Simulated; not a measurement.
Method: DFT PBE, scalar-relativistic, plane waves, PAW, and for the lanthanide a 4f-in-core norm-conserving potential. All cells share a 660 eV cutoff and Γ-centred k meshes spaced at most about 0.3 Å⁻¹ (about 0.25 or finer for metals, 2π included). No spin polarisation in the final relaxations.

These are static total energies at zero pressure. All come from trial cells, and lower structures may exist.

Question: These unrelaxed guesses for NdN are each relaxed within their symmetry. Order them by the energy at which they end, lowest first.
A.

```
Nd N
1.0
     3.32303    0.00000    0.00000
     0.00000    3.32303    0.00000
     0.00000    0.00000    3.83389
Nd N
1 1
Direct
  0.50000 0.50000 0.50000
  0.00000 0.00000 0.00000
```

B.

```
Nd N
1.0
     0.00000    2.51628    2.51628
     2.51628    0.00000    2.51628
     2.51628    2.51628    0.00000
Nd N
1 1
Direct
  0.00000 0.00000 0.00000
  0.50000 0.50000 0.50000
```

C.

```
Nd N
1.0
     0.00000    2.83729    2.83729
     2.83729    0.00000    2.83729
     2.83729    2.83729    0.00000
Nd N
1 1
Direct
  0.00000 0.00000 0.00000
  0.75000 0.75000 0.75000
```

Answer: B (ends in Fm-3m, rock salt type, 0 meV/atom), C (ends in F-43m, zinc blende type, 136 meV/atom), A (ends in Pm-3m, caesium chloride type, 0.80 eV/atom).

Cells relaxed within their symmetry can be saddle points. The part of the Crystallography Open Database at hand lists NdN in space group No. 225; sharing a group (Fm-3m) doesn't make a cell the listed structure. Some structure types and database cells were kept out of the candidates from the start, so a known form may be missing.

The lanthanide is trivalent by construction, without f bands, f moments or other valences.

Run times: 3 of the runs behind this (PBE cell relaxation; inputs of 2 atoms) took 22 to 85 s of wall time each, on one thread of Intel Xeon at 2.5 GHz (Skylake/Cascade Lake). Launch command: `dft run input.yaml --threads 1 --pin off --max-ram 2560MiB --backend cpu --events-out ev --progress --plain --runs-dir out`. The hosts were shared with other jobs. The program was a development build.
